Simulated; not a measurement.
**ThPd₂Ge₂ (ThCr2Si2-type structure)**

Computed with an electronic-structure code (plane waves, PAW, 420 eV cutoff): PBE, scalar-relativistic, no spin polarisation, 10×10×10 k-mesh, Gaussian smearing of 0.05 eV; PAW files: the program's generated set soft_2.

```
Th Pd Ge
1.0
    -2.16825    2.16825    5.11458
     2.16825   -2.16825    5.11458
     2.16825    2.16825   -5.11458
Th Pd Ge
1 2 2
Direct
  0.00000 0.00000 0.00000
  0.75000 0.25000 0.50000
  0.25000 0.75000 0.50000
  0.37903 0.37903 0.00000
  0.62097 0.62097 0.00000
```

The start was a prototype's sites filled with these elements; the Crystallography Open Database holds the compound in this structure.

The run above is the reference. The same cell was run again with other input settings; several of them aren't fit for production, so the rows show the settings' effect and aren't properties of the material.

| keys changed | outcome | ΔE (meV/atom) | P (GPa) | gap on the mesh (eV) | cell moment (μB) | largest force component (eV/Å) | SCF iterations | rough core-seconds | new warnings |
| --- | --- | --- | --- | --- | --- | --- | --- | --- | --- |
| none (reference) | converged | 0.0 | 0.0 | metal | – | 0.008 | – | – | – |
| accuracy: "medium"; scf.occupations.width: 0.05 → null; scf.occupations.method: "gaussian" → "tetrahedron_uncorrected" | converged | 8.8 | 0.0 | metal | – | 0.008 | 7 | 30 | band table not solved further |
| accuracy: "high"; hamiltonian.hubbard: {"sites": [{"species": "Pd", "l": "d", "u_eff": 3.0}], "double_counting": "amf"}; basis.ecutrho_ratio: 4 → 9 | converged | – | 0.0 | metal | – | 0.016 | 16 | 60 | filled band counts differ across k points |
| scf.convergence.dr2_threshold: 1e-09 | converged | 0.0 | 0.0 | metal | – | 0.008 | 9 | 28 | stress scf threshold loose |
| scf.algorithm: "direct_min" | converged | 0.0 | 0.0 | metal | – | 0.008 | 6 | 120 | – |

These changes also left energy (to 0.1 meV/atom), pressure, gap, moment and forces as in the reference: basis.xc_grid: 3; accuracy: "high".

ΔE is the energy with the smearing extrapolated to zero. It is left out where the change alters the Hamiltonian or the spin treatment. The varied runs start from atomic densities (corrected by the program's trained start where that serves), with the default search for lower states unless a row changes it.

Question: What happens with these changes: scf.mixing.preconditioner: "kerker"; basis.ecutwfc: 420 → "500 eV"?

Answer: outcome converged, ΔE (meV/atom) -1.5, P (GPa) 0.0, gap on the mesh (eV) metal, largest force component (eV/Å) 0.009, SCF iterations 7, rough core-seconds 28.

Changing scf.algorithm only steers the path to self-consistency, so the energy stays within 0.5 meV/atom.

3 further runs (cut off, refused for memory, with changed atoms or starts, or in doubt) are left out.

Of the reference: These numbers lack spin–orbit coupling.

Hardware used for the timed runs behind this: 4 threads of Arm Neoverse V1. The hosts were shared, and the program was a development build.
